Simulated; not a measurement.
# Structure relaxation of Sb3Os

Level of theory: DFT PBE, scalar-relativistic, plane waves, PAW.

Sb3Os was placed on the Li3N structure type (P6/mmm, No. 191), with Os in place of N, Sb in place of Li, at a guessed volume.

The final relaxation ran on this input, with the default PAW datasets:

```yaml
crystal:
  lattice:
    - [5.1563833916, 0.0, 0.0]
    - [-2.5781916958, 4.4655590088, 0.0]
    - [0.0, 0.0, 5.0164454657]
  atoms:
    - { symbol: Sb, position: [0.0, 0.0, 0.5] }
    - { symbol: Sb, position: [0.3333333333, 0.6666666667, 0.0] }
    - { symbol: Sb, position: [0.6666666667, 0.3333333333, 0.0] }
    - { symbol: Os, position: [0.0, 0.0, 0.0] }
basis:
  ecutwfc: 420
kpoints:
  mp_grid: { grid: [12, 12, 10] }
hamiltonian:
  xc: pbe
scf:
  occupations: { method: gaussian, width: 0.1 }
output:
  forces: true
  stress: true
  eigenvalues: true
  write_density: true
  write_potential: true
  elf: true
  volumetric_format: npy
relax:
  adjacent_minimum: "off"
  f_tol: 0.01
  max_steps: 80
  cell: { stress_tol: 0.05 }
```

Launched as:

```bash
dft run input.yaml --threads 1 --pin off --max-ram 2560MiB --backend cpu --events-out ev --progress --plain --runs-dir out
```

It took 91 s on 1 thread of Arm Neoverse V2, with other jobs on the host, peak memory 0.62 GiB.

The program printed at the end:

```
SCF converged after 5 iterations
Free energy (F): -30835.016785 eV
Harris-Foulkes:  -30835.016785 eV  (|F-HF|=7.28e-11)
Internal energy: -30835.000729 eV  (E = F + TS)
E sigma→0 (E₀):  -30835.008757 eV
Entropy (-TS):   -0.016056 eV (-4.014 meV/atom)
Fermi energy:    10.481885 eV
--- Per-component energies (eV) ---
  E_band       = -788.697344
  E_kinetic    = 1185.187294
  E_local      = -7077.504648  (includes V_loc(G=0)·N_el)
  E_nonlocal   = 1084.262116
  E_hartree    = 3141.276822
  E_xc         = -680.509149
  E_vxc        = -570.582449  (∫ρ·V_xc dr)
  E_paw        = -22737.846863  (= ΣΔE_a)
  E_vpaw       = -1692.613208  (= ΣTr[D̂ρ^β])
  E_aug_tail   = -0.000074  (compensation charges beyond the density's cutoff)
  E_ewald      = -5749.866228
  E_smearing   = -0.016056  (= −TS)
  E_closure    =  0.000000  (closes the sum)
  Σ components = -30835.016785   (vs F -30835.016785, Δ=0.00e0)
--- Forces (eV/Å), atoms counted from 1 ---
  atom   1  Sb     0.00000000     0.00000000     0.00000000
  atom   2  Sb     0.00000000     0.00000000     0.00000000
  atom   3  Sb     0.00000000     0.00000000     0.00000000
  atom   4  Os     0.00000000     0.00000000     0.00000000
  max |Σ_I F_I| component: 1.89e-29 eV/Å
--- Stress (GPa, compression-positive) ---
        0.038588       0.000000       0.000000
        0.000000       0.038588       0.000000
        0.000000       0.000000       0.023228
  P = ⅓ Tr σ = 0.0335 GPa (0.335 kbar)
--- Relaxed structure (3 steps of the walk, 3 accepted, 1 SCFs on fresh bases) ---
  F+E_penalty+E_count = -30835.01678507 eV   max|allowed force component| = 1.480e-16 eV/Å   (the final SCF, on the basis selected at the relaxed cell)
  cell:  # Å, volume = 115.3754 Å³
    - [5.136549, 0.0, 0.0]
    - [-2.568275, 4.448382, 0.0]
    - [0.0, 0.0, 5.049399]
  atoms:
    - { symbol: Sb, position: [0.000000, 0.000000, 0.5] }
    - { symbol: Sb, position: [0.333333, 0.666667, 0.0] }
    - { symbol: Sb, position: [0.666667, 0.333333, 0.0] }
    - { symbol: Os, position: [0.000000, 0.000000, 0.0] }
```

Total energies depend on the potentials used, so only differences within one code and one set of settings carry meaning.

The result has space group P6/mmm (No. 191). Sb on Wyckoff site b (1 atom of the primitive cell) is coordinated by 2 Os at 2.52 Å; around Sb on Wyckoff site c (2 atoms of the primitive cell) lie 3 Sb at 2.97 Å and 3 Os at 2.97 Å; Os is coordinated by 2 Sb at 2.52 Å and 6 Sb at 2.97 Å.

Against the elements it lies at 0.75 eV/atom. The zero of energy is the elements' standard structures at the same level; no fitted shifts are applied.

For metals, differences of a few meV/atom aren't resolved. Spin–orbit coupling is left out.

A structure relaxed within its symmetry needn't be a true minimum.